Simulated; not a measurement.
Theory: DFT PBE, scalar-relativistic, plane waves, PAW. Settings: cutoff 420 eV, Γ-centred meshes spaced at most about 0.3 Å⁻¹, and about 0.25 Å⁻¹ or finer for metals (2π included), Gaussian smearing. No spin polarisation.

The zero of energy is the elements' standard structures at the same level (H₂ as a molecule); no fitted shifts are applied.

All energies are static (0 K, no zero-point motion). Only the structures computed here compete, so a lower one can exist. With hydrogen, zero-point motion can shift formation energies by some tens of meV/atom.

A search for Zr₃H gave 15 distinct relaxed structures. Coordination counts Zr atoms around H (those within 1.25 times the shortest such distance or 1.15 times the sum of covalent radii, 1.27 where that leaves under three). Cells relaxed within their symmetry can be saddle points.

Q: Which structure of Zr₃H came out lowest?

A: The one with space group Cmc2_1 (No. 36), reached from: a relaxed cell, shaken at random and relaxed again. It has a = 3.346 Å, b = 5.486 Å, c = 15.936 Å, 18.3 Å³/atom, no gap on the mesh. Zr on its first site has 1 H at 2.07 Å, 11 Zr at 3.13–3.35 Å, 2 H at 3.34 Å and 1 Zr at 3.79 Å; around Zr on its second site lie 3 H at 2.05–2.08 Å, 11 Zr at 3.19–3.35 Å, 1 H at 3.68 Å and 1 Zr at 3.79 Å; Zr on its third site is surrounded by 12 Zr at 3.13–3.35 Å and 1 H at 3.45 Å; H is surrounded by 4 Zr at 2.05–2.08 Å, 6 H at 3.21–3.35 Å and 3 Zr at 3.34–3.45 Å. Its energy over the elements is −0.14 eV/atom. A negative formation energy is needed for stability but isn't enough: competing phases decide. An observed structure of this formula, if there is one, may be missing.

```
Zr H
1.0
     1.67295   -2.74304    0.00000
     1.67295    2.74304    0.00000
     0.00000    0.00000   15.93575
Zr H
6 2
Direct
  0.26593 0.73407 0.99608
  0.72898 0.27102 0.17269
  0.36752 0.63248 0.33635
  0.73407 0.26593 0.49608
  0.27102 0.72898 0.67269
  0.63248 0.36752 0.83635
  0.38135 0.61865 0.11985
  0.61865 0.38135 0.61985
```

Q: How much higher is the P6_322 structure with 17.9 Å³/atom and coordination H 6 (reached from: a cell proposed by chemical analogy)?

A: 37 meV/atom. It has no gap on its mesh.

Q: How much higher is the C2 structure with 17.9 Å³/atom and coordination H 5 (reached from: a relaxed cell, shaken at random and relaxed again)?

A: 23 meV/atom. It has no gap on its mesh.

Some structure types and database cells were kept out of the candidates from the start, so a known form may be missing.
